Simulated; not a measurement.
AlCl:

```
CELL_PARAMETERS angstrom
0.00000 2.84863 2.84863
2.84863 0.00000 2.84863
2.84863 2.84863 0.00000
ATOMIC_POSITIONS crystal
Al 0.50000 0.50000 0.50000
Cl 0.00000 0.00000 0.00000
```

The cell was built by a generator and needn't be a form met in nature.

- Program: an electronic-structure code
- Task: relaxation of cell and atoms
- Functional: HSEsol
- Potentials or basis: built-in PAW
- Cutoff: 420 eV (not typed: the program's choice for these potentials)
- k mesh: 4 × 4 × 4
- Occupations: fermi-dirac, width 0.05 eV
- Spin: no spin polarisation

At the start: volume 23.12 Å³/atom.

Task: How do energy, volume and symmetry change on relaxing?

Result: It ends after 6 steps and the volume is 27.41 Å³/atom (+18.6 %); space group Fm-3m (No. 225, to 0.05 Å).

The path:
| step | energy change (eV) | largest force (eV/Å) | volume (Å³) |
| --- | --- | --- | --- |
| 1 | 0.0000 | 0.0000 | 46.23 |
| 2 | -0.0765 | 0.0000 | 50.20 |
| 3 | -0.1013 | 0.0000 | 57.68 |
| 4 | -0.1118 | 0.0000 | 55.19 |
| 5 | -0.1120 | 0.0000 | 54.81 |
| 6 | -0.1126 | 0.0000 | 54.81 |

Final structure:
```
Al Cl
1.0
     0.00000    3.01496    3.01496
     3.01496    0.00000    3.01496
     3.01496    3.01496    0.00000
Al Cl
1 1
Direct
  0.50000 0.50000 0.50000
  0.00000 0.00000 0.00000
```

Caveat: the k mesh is coarse (spacing up to 0.48 Å⁻¹), so the values aren't converged, least of all with exact exchange; the volume moved by over 15 %; the plane-wave basis is chosen anew once the cell has moved, so the energies of steps on either side of that aren't comparable; the PAW data sets come from PBE, with cores solved anew for the run's functional, which leaves a small shift of forces and pressure.

Timing: the HSEsol cell relaxation behind this (2 atoms in its input) took 20 s of wall time on one NVIDIA H100 GPU, with 2 threads of AMD EPYC 7R13 (Zen 3). The host was shared, so the time is rough. The program was a development build.
